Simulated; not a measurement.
A run of the program is set up as follows.

Contents of input.yaml:

```yaml
crystal:
  lattice:
    - [3.58633, 0.0, 0.0]
    - [0.0, 3.58633, 0.0]
    - [0.0, 0.0, 2.80932]
  atoms:
    - { symbol: Ti, position: [0.0, 0.0, 0.0] }
    - { symbol: As, position: [0.5, 0.5, 0.0] }
hamiltonian:
  xc: lda
  pseudopotentials: { kind: paw }
kpoints:
  mp_grid: { grid: [6, 6, 7] }
scf:
  occupations: { method: fermi_dirac, width: 0.05 }
output:
  forces: true
  stress: true
elastic:
  mode: relaxed_ion
  stencil: two_point
```

Potentials or basis: built-in PAW.

The run is started by

```sh
$ dft run input.yaml --threads 2 --pin off --max-ram 5632MiB --backend cpu --events-out ev --progress --plain --runs-dir out
```

Task: What does it give for the Voigt bulk modulus?

Result: 102 GPa.

Task: Predict the pressure.

Result: -2.9 GPa.

Task: What does it give for the band gap on the k mesh?

Result: None (metal or under the smearing width).

Stress tensor (GPa, compression positive):
```
-1.70  0.00  0.00
 0.00 -1.70  0.00
 0.00  0.00 -5.26
```

Caveat: the elastic tensor has a negative eigenvalue, so either the cell is unstable as it stands or the mesh is too thin; the PAW data sets come from PBE, with cores solved anew for the run's functional, which leaves a small shift of forces and pressure.

Time and hardware: a run of the LDA elastic-constant calculation behind this (2 atoms in its input) took 9.2 s on 2 threads of Arm Neoverse V2, with a peak memory of 0.35 GiB. The host was shared with other jobs. The program was a development build.
